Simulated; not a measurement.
Method: DFT PBE, scalar-relativistic, plane waves, PAW. All cells share a 420 eV cutoff and Γ-centred k meshes spaced at most about 0.3 Å⁻¹ (2π included). No spin polarisation.

All energies are static (0 K, no zero-point motion).

Compare these two cells of Zn3Cd2Se5, each relaxed at this level.

A.

```xyz
10
Lattice="-2.0840 2.0840 14.9051 2.0840 -2.0840 14.9051 2.0840 2.0840 -14.9051" Properties=species:S:1:pos:R:3 pbc="T T T"
Zn    0.0000    0.0000    6.0655
Zn    0.0000    0.0000   23.7448
Zn    0.0000    0.0000    0.0000
Cd    0.0000    0.0000   17.9390
Cd    0.0000    0.0000   11.8713
Se    2.0840    0.0000    7.4526
Se    0.0000    2.0840   10.2157
Se    2.0840    0.0000   13.5277
Se    2.0840    0.0000    1.3774
Se    0.0000    2.0840    4.6895
```

B.

```xyz
10
Lattice="-2.0821 2.0821 14.9198 2.0821 -2.0821 14.9198 2.0821 2.0821 -14.9198" Properties=species:S:1:pos:R:3 pbc="T T T"
Zn    0.0000    0.0000   27.0629
Zn    0.0000    0.0000   14.9198
Zn    0.0000    0.0000    2.7767
Cd    0.0000    0.0000   20.7323
Cd    0.0000    0.0000    9.1073
Se    2.0821    0.0000   13.5329
Se    2.0821    0.0000    1.3869
Se    0.0000    2.0821    4.1546
Se    2.0821    0.0000    7.4599
Se    0.0000    2.0821   10.7652
```

Question: Which placement of the atoms is lower in energy, and by how much?

Answer: They are level within the accuracy (under 1 meV/atom apart). The two share one framework of sites and differ in which element sits where. A has Zn and Cd ordered on zinc blende sites, space group I-4m2 (No. 119), 25.9 Å³/atom and a gap of 0.77 eV on its mesh; B has Zn and Cd ordered on zinc blende sites, space group I-4m2 (No. 119), 25.9 Å³/atom and a gap of 0.77 eV. Counting Se atoms around Cd and Zn (those within 1.25 times the shortest such distance or 1.15 times the sum of covalent radii, 1.27 where that leaves under three), A and B both have Zn 4, Cd 4. In A, Zn on a site of symmetry 2mm has 4 Se at 2.50 Å; around Cd lie 4 Se at 2.66 Å; Se on a site of symmetry -4m2 has 4 Zn at 2.50 Å; 3 more sites not described. In B, around Zn on a site of symmetry 2mm lie 4 Se at 2.50 Å; Cd is surrounded by 4 Se at 2.66 Å; Se on a site of symmetry 2mm is surrounded by 4 Zn at 2.50 Å; 3 more sites not described. Both come from invented guesses. Shaken at random and relaxed again, A came back. Shaken at random and relaxed again, B came back.

Kohn–Sham gaps at this level usually fall short of measured ones.
